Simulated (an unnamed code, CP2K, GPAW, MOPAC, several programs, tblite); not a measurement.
## What each method gives for AlGaN2 (ordering on zincblende)

AlGaN2 as one 4-atom ordering (P-4m2) on the zincblende lattice, relaxed with r2SCAN in the unnamed code, was computed with several methods. It is tetragonal, P-4m2 (No. 115); conventional cell a = 3.138 Å, c = 4.423 Å, 10.89 Å³ an atom. Around Al lie 4 N at 1.89 Å; around N lie 2 Al at 1.89 Å and 2 Ga at 1.95 Å; around Ga lie 4 N at 1.95 Å. These are computed values for a spin-unpolarised cell that may be hypothetical; none is a measurement.

```
Al N Ga
1.0
     3.13847    0.00000    0.00000
     0.00000    3.13847    0.00000
     0.00000    0.00000    4.42272
Al N Ga
1 2 1
Direct
  0.00000 0.00000 0.00000
  0.00000 0.50000 0.23909
  0.50000 0.00000 0.76091
  0.50000 0.50000 0.50000
```

Gaps and times are for a single point on this cell; volume and bulk modulus come from each method's own relaxation or energy curve at fixed shape, which is too stiff where a cell has free coordinates or axes. Times are rough, from shared hosts (Arm Neoverse V2), and each method has its own mesh and cell size. A double dagger marks a value from a curve with shape and coordinates held. PM6 (MOPAC), PM7 (MOPAC), GFN1-xTB (tblite), GFN2-xTB (tblite) treat a cluster of cells at its zone centre, which samples few k points: where these miss a band edge, the gap comes out too large for that reason alone. Gaps from k meshes are read at a limited set of points (mesh, symmetry points, PBE's band edges), so each method's own least gap may be somewhat smaller. xTB and the PM methods were fitted mostly to molecules, and can miss a solid's gap by electronvolts. Minimal bases can be far off for gaps. GLLB-SC's gap includes the derivative discontinuity. d marks a direct gap, i an indirect one (no mark: not told apart), a dash a value that wasn't computed or didn't pass its checks.

```csv
method,kind,gap (eV),own volume (Å³/atom),bulk modulus (GPa),atoms computed,processor time
light PBE (260 eV and a coarse mesh),light plane-wave,2.57 d,–,–,4,1 s
PBE,semilocal,2.85 d,11.20,183‡,4,5.2 s
PM7 (MOPAC),semi-empirical,9.58,–,–,72,–
PM6 (MOPAC),semi-empirical,7.18,–,–,72,–
GFN1-xTB (tblite),tight binding,1.07,–,–,72,–
GFN2-xTB (tblite),tight binding,2.42,10.47‡,155‡,72,–
PBE/SZV (CP2K),small basis,2.98 d,11.76‡,167‡,4,–
GLLB-SC (GPAW),model potential,–,–,–,4,–
r2SCAN,semilocal,3.37 d,10.89,204‡,4,13 s
PBE/single zeta (GPAW),small basis,2.91 d,–,–,4,–
PBE/DZVP (CP2K),small basis,2.91 d,11.26‡,180‡,4,–
```

Against r2SCAN (3.37 eV) and with closed or daggered gaps left aside, the nearest gap at the points sampled is that of PBE/SZV (CP2K) (-0.39 eV) and the farthest that of PM7 (MOPAC) (+6.21 eV). r2SCAN is only a yardstick of convenience: semilocal gaps usually lie below measured ones, which GLLB-SC and hybrids aim to mend.

Volumes against r2SCAN's: PBE +2.8 %.
